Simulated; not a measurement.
## Is this TaGe₂ structure a true minimum?

The structure comes from a proposed guess, relaxed at this level; another structure or a mixture of phases may lie lower.

Level of theory: DFT PBE, scalar-relativistic, plane waves, PAW. Cutoff 420 eV; k points 6×6×6 on the computed 9-atom cell (Γ-centred); Gaussian smearing, width 0.10 eV; no spin polarisation.

The cell below (9 atoms, space group P6_222 (No. 180)) is relaxed within its symmetry.

```cif
data_structure
_symmetry_space_group_name_H-M 'P 1'
_symmetry_Int_Tables_number 1
_cell_length_a 5.0079
_cell_length_b 5.0079
_cell_length_c 6.7979
_cell_angle_alpha 90.000
_cell_angle_beta 90.000
_cell_angle_gamma 120.000
_cell_volume 147.64
loop_
_atom_site_label
_atom_site_type_symbol
_atom_site_fract_x
_atom_site_fract_y
_atom_site_fract_z
_atom_site_occupancy
Ta1 Ta 0.50000 0.00000 0.50000 1
Ta2 Ta 0.00000 0.50000 0.16667 1
Ta3 Ta 0.50000 0.50000 0.83333 1
Ge1 Ge 0.16419 0.32838 0.50000 1
Ge2 Ge 0.32838 0.16419 0.16667 1
Ge3 Ge 0.83581 0.16419 0.83333 1
Ge4 Ge 0.83581 0.67162 0.50000 1
Ge5 Ge 0.67162 0.83581 0.16667 1
Ge6 Ge 0.16419 0.83581 0.83333 1
```

For the test it was strained at random (σ = 1.5 % a component), the atoms were moved at random (σ = 0.05 Å), and all was relaxed again on a coarse 6×6×4 mesh (in the run’s order of axes) with 0.20 eV smearing, with no symmetry imposed.

These runs have no spin–orbit coupling, which can matter for Ta.

Question: Is the structure stable against such a distortion?

Answer: It returns, within 1 meV/atom of the unmoved cell on that mesh and with the same symmetry when read at 0.1 Å. So it is stable against the distortions that fit this cell and that this random move excites. Modes that don't fit the cell aren't tested.

Wall time of the runs with 9 atoms in the input, where recorded: PBE single point, 18 s; PBE cell relaxation (2 runs), 2.3 to 7.4 min each. They ran on one thread of Arm Neoverse V2. Launch command: `dft run input.yaml --threads 1 --pin off --max-ram 2560MiB --backend cpu --events-out ev --progress --plain --runs-dir out`. This isn't a like-for-like benchmark. The hosts were shared, and the program was a development build.
